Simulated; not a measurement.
Level of theory: DFT PBE, scalar-relativistic, plane waves, PAW. All cells share a 420 eV cutoff and Γ-centred k meshes spaced at most about 0.3 Å⁻¹ (about 0.25 or finer for metals, 2π included). Spin is collinear.

Temperature and zero-point effects are left out.

**Question.** Order these relaxed structures of ZrVTe3 by energy, lowest first, with the energy over the lowest of them.
A. (parallel moments up to 1.8 μB) Space group Pm-3m (No. 221), cubic, a = 5.213 Å. Zr has 12 Te at 3.69 Å; V has 6 Te at 2.61 Å; Te has 2 V at 2.61 Å, 4 Zr at 3.69 Å and 8 Te at 3.69 Å.
B. (parallel moments up to 3.6 μB, with smaller opposite ones on Te) Space group Pm-3m (No. 221), cubic, a = 5.574 Å. Around Zr lie 6 Te at 2.79 Å; V has 12 Te at 3.94 Å; Te has 2 Zr at 2.79 Å, 4 V at 3.94 Å and 8 Te at 3.94 Å.
C. (parallel moments up to 2.1 μB) Space group P4mm (No. 99), tetragonal, a = 4.788 Å, c = 6.933 Å. Around Zr lie 4 Te at 2.95 Å and 4 Te at 3.63 Å; around V lie 5 Te at 2.65–2.70 Å; around Te on a site of symmetry 2mm lie 2 V at 2.70 Å and 2 Zr at 2.95 Å; Te on a site of symmetry 4mm is surrounded by 1 V at 2.65 Å and 4 Zr at 3.63 Å.

**Answer.** C (0 meV/atom), A (391 meV/atom), B (439 meV/atom). Forms: C P4mm; A cubic perovskite type, Pm-3m; B cubic perovskite type, Pm-3m. Counting Te atoms around V and Zr (those within 1.25 times the shortest such distance or 1.15 times the sum of covalent radii; a plus sign parts nearer from farther groups; the shortest distance is added where it is long for a bond): C has Zr 4+4, V 5; A has Zr 12, V 6; B has Zr 6, V 12 from 3.9 Å. All come from invented guesses.

Spin–orbit coupling, which can matter for Te, is left out. Another magnetic order may lie lower. Cells relaxed within their symmetry can be saddle points. Some types were kept out of the candidates beforehand, so the set may lack a known form.
